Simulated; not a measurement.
Theory: DFT PBE, scalar-relativistic, plane waves, PAW. All cells share a 420 eV cutoff and Γ-centred k meshes spaced at most about 0.3 Å⁻¹ (about 0.25 or finer for metals, 2π included). No spin polarisation.

Each guess is relaxed in cell and atoms at zero pressure, on a coarse mesh first where it starts far from rest and then on a converged one. The steps can't lower the symmetry of the start, but it can rise. Energies are static (0 K, no zero-point motion).

Two unrelaxed guesses for Cd₃TeS₂:

A.

```cif
data_structure
_symmetry_space_group_name_H-M 'P-6m2'
_symmetry_Int_Tables_number 187
_cell_length_a 4.5413
_cell_length_b 4.5413
_cell_length_c 9.0220
_cell_angle_alpha 90.000
_cell_angle_beta 90.000
_cell_angle_gamma 120.000
_cell_volume 161.14
loop_
_atom_site_label
_atom_site_type_symbol
_atom_site_symmetry_multiplicity
_atom_site_Wyckoff_symbol
_atom_site_fract_x
_atom_site_fract_y
_atom_site_fract_z
_atom_site_occupancy
Cd1 Cd 1 b 0.00000 0.00000 0.50000 1
Cd2 Cd 1 c 0.33333 0.66667 0.00000 1
Cd3 Cd 1 d 0.33333 0.66667 0.50000 1
Te1 Te 1 a 0.00000 0.00000 0.00000 1
S1 S 2 i 0.66667 0.33333 0.24507 1
```

B.

```cif
data_structure
_symmetry_space_group_name_H-M 'P6/mmm'
_symmetry_Int_Tables_number 191
_cell_length_a 6.4020
_cell_length_b 6.4020
_cell_length_c 4.2524
_cell_angle_alpha 90.000
_cell_angle_beta 90.000
_cell_angle_gamma 120.000
_cell_volume 150.94
loop_
_atom_site_label
_atom_site_type_symbol
_atom_site_symmetry_multiplicity
_atom_site_Wyckoff_symbol
_atom_site_fract_x
_atom_site_fract_y
_atom_site_fract_z
_atom_site_occupancy
Cd1 Cd 3 g 0.00000 0.50000 0.50000 1
Te1 Te 1 a 0.00000 0.00000 0.00000 1
S1 S 2 c 0.33333 0.66667 0.00000 1
```

**Question.** Do they relax into the same structure? If not, which is lower?

**Answer.** No. B ends lower, by 171 meV/atom. A: P-6m2 at 26.9 Å³/atom → P-6m2 at 31.8 Å³/atom; B: P6/mmm at 25.2 Å³/atom → P6/mmm at 25.2 Å³/atom. Counting S or Te atoms around Cd (for each partner element, those within 1.25 times its shortest distance or 1.15 times the sum of covalent radii, where it is the nearest in units of that sum or under 1.3; the shortest distance is added where it exceeds 1.18 times the sum of covalent radii; a slash parts the counts of unlike sites), the end of A has Cd 3/6 from 3.0 Å and the end of B has Cd 4. The end of A holds S–S pairs (shortest 2.18 Å); in the end of B the shortest S–S distance is 3.55 Å. End of A. Conventional cell: a = 4.874 Å, c = 9.280 Å. Cd on its first site is surrounded by 3 Cd at 2.81 Å and 6 S at 3.02 Å; around Te lie 3 Cd at 2.81 Å; around S lie 1 S at 2.18 Å and 6 Cd at 3.02 Å; 2 more sites not described. End of B. Conventional cell: a = 7.014 Å, c = 3.548 Å. Cd is surrounded by 4 S at 2.69 Å, 6 Cd at 3.51–3.55 Å and 4 Te at 3.93 Å; Te has 2 Te at 3.55 Å, 12 Cd at 3.93 Å and 6 S at 4.05 Å; S is surrounded by 6 Cd at 2.69 Å, 2 S at 3.55 Å, 3 Te at 4.05 Å and 3 S at 4.05 Å.

Ends held by symmetry can be saddle points. Neither end is the lowest form computed: that has Te and S ordered on rock salt sites, space group P-3m1 (No. 164) and lies 0.31 eV/atom below the better end. No dispersion correction is applied, so the spacing and binding between layers, chains or molecules are poorly described (P-6m2), and this can change margins and order among such cells. These runs have no spin–orbit coupling, which can matter for Te. Some structure types and database cells were kept out of the candidates from the start, so a known form may be missing.
